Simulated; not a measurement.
Method: DFT PBE, scalar-relativistic, plane waves, PAW. Settings: cutoff 420 eV, Γ-centred meshes spaced at most about 0.3 Å⁻¹, and about 0.25 Å⁻¹ or finer for metals (2π included), Gaussian smearing. No spin polarisation.

All energies are static (0 K, no zero-point motion).

Question: Order these relaxed structures of In₃GaN₂ by energy, lowest first, with the energy over the lowest of them.
A. Space group P6/mmm (No. 191), hexagonal, a = 6.281 Å, c = 3.150 Å. In is surrounded by 4 N at 2.40 Å, 6 In at 3.14–3.15 Å and 4 Ga at 3.51 Å; Ga has 2 Ga at 3.15 Å and 12 In at 3.51 Å; N has 6 In at 2.40 Å.
B. Space group I4/mmm (No. 139), tetragonal, a = 6.190 Å, c = 8.062 Å. In on a site of symmetry 4/mmm has 4 In at 3.10 Å; around In on a site of symmetry mmm lie 2 N at 2.02 Å, 2 Ga at 3.10 Å and 2 In at 3.10 Å; Ga has 4 In at 3.10 Å; around N lie 2 In at 2.02 Å.
C. Space group P-6m2 (No. 187), hexagonal, a = 5.662 Å, c = 5.858 Å. In on its first site has 2 Ga at 2.93 Å, 3 In at 3.27 Å and 6 N at 3.32 Å; In on its second site is surrounded by 2 In at 2.93 Å and 3 Ga at 3.27 Å; Ga has 2 In at 2.93 Å and 3 In at 3.27 Å; N is surrounded by 1 N at 1.11 Å and 6 In at 3.32 Å; 1 more site not described.
D. Space group P4/mmm (No. 123), tetragonal, a = 5.978 Å, c = 7.587 Å. In on a site of symmetry mmm has 2 In at 2.99 Å; In on a site of symmetry 4/mmm has 2 N at 2.05 Å and 4 In at 2.99 Å; Ga is surrounded by 2 N at 1.75 Å; N has 1 Ga at 1.75 Å and 1 In at 2.05 Å.

Answer: C (0 meV/atom), A (323 meV/atom), D (690 meV/atom), B (748 meV/atom). Counting N atoms around Ga and In (those within 1.25 times the shortest such distance or 1.15 times the sum of covalent radii; a plus sign parts nearer from farther groups; the shortest distance is added where it exceeds 1.18 times the sum of covalent radii; a slash parts the counts of unlike sites): C has In 6 from 3.3 Å/6+6 from 4.0 Å, Ga 6+6 from 4.0 Å; A has In 4, Ga 6 from 3.6 Å; D has In 2/4 from 3.6 Å, Ga 2; B has In 2/8 from 3.7 Å, Ga 8 from 3.7 Å. C holds N–N pairs as short as in free N₂ molecules (shortest 1.11 Å) (bonds between like non-metal atoms; other contacts aren't counted). All come from invented guesses. Even the lowest of the cells shown lies +0.34 eV/atom against the elements.

Cells relaxed within their symmetry can be saddle points. Some candidate types were left out of the draw beforehand, so a known form may be missing.
